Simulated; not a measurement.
Computed Hubbard U of ThSeO under several protocols (linear response)

```xyz
6
Lattice="4.0281 0.0000 0.0000 0.0000 4.0281 0.0000 0.0000 0.0000 7.0646" Properties=species:S:1:pos:R:3 pbc="T T T"
Th    2.0140    0.0000    1.3294
Th    0.0000    2.0140    5.7352
O     0.0000    0.0000    0.0000
O     2.0140    2.0140    0.0000
Se    2.0140    0.0000    4.4915
Se    0.0000    2.0140    2.5731
```

Plane waves and PAW, scalar-relativistic (no spin–orbit coupling), 6×6×4 k-mesh, space group P4/nmm; spin: none. U acts on the Th 5f shell and is computed by perturbation theory on the q mesh given, once or until it repeats.

Task: What U results, and how much does the protocol matter?

Result: 
```json
{"functional": "PBE", "mode": "one shot", "start": "U = 0", "q mesh": "2×2×1", "projectors": "all electron orthogonalised atomic", "cutoff (eV)": "420", "U (eV)": "Th 5f: 2.61", "occupation in the last response cycle": "0.69", "gap with U": "0.87 eV"}
{"functional": "PBE", "mode": "self-consistent", "start": "U = 0", "q mesh": "2×2×1", "projectors": "all electron orthogonalised atomic", "cutoff (eV)": "420", "U (eV)": "Th 5f: 2.34", "occupation in the last response cycle": "0.56", "gap with U": "0.85 eV"}
{"functional": "LDA", "mode": "one shot", "start": "U = 0", "q mesh": "2×2×1", "projectors": "all electron orthogonalised atomic", "cutoff (eV)": "420", "U (eV)": "Th 5f: 2.60", "occupation in the last response cycle": "0.70", "gap with U": "0.78 eV"}
{"functional": "PBE", "mode": "one shot", "start": "U = 0", "q mesh": "2×2×1", "projectors": "all electron atomic", "cutoff (eV)": "420", "U (eV)": "Th 5f: 1.62", "occupation in the last response cycle": "1.18", "gap with U": "0.80 eV"}
```

U is the difference of the inverse responses of the shell's occupation to a shift of its level, χ0⁻¹ − χ⁻¹. For the run that gives 1.62 eV: 1/(-0.3352) − 1/(-0.2171) = -2.98 + 4.61 = 1.63 eV (rounding, and the run's inverting the responses of all sites together, shift the last digit). χ0 is the response at fixed potentials; the self-consistent χ is smaller in size, because the electrons' repulsion opposes the change. With all else alike, changing the projectors from all electron orthogonalised atomic to all electron atomic moves U by -0.99 eV; changing the functional from PBE to LDA moves U by -0.01 eV; changing the mode from one shot to self-consistent moves U by -0.27 eV. The values for Th 5f spread over 1.0 eV, so a U holds for its own projectors and protocol alone. Of 5 runs of this kind 1 is left out: 1 repeats the settings of a row above.

Caveats: the cell was built from a structure type's sites at the measured volume; the q mesh wasn't varied.

Run times: 4 timed runs behind this (inputs of 6 atoms) took 17 to 69 s of wall time each, on 8 threads of Arm Neoverse V2. Launch command: `dft run input.yaml --threads 8 --pin off --max-ram 12288MiB --backend cpu --events-out ev --progress --plain --runs-dir out`. The hosts were shared, and the program was a development build.
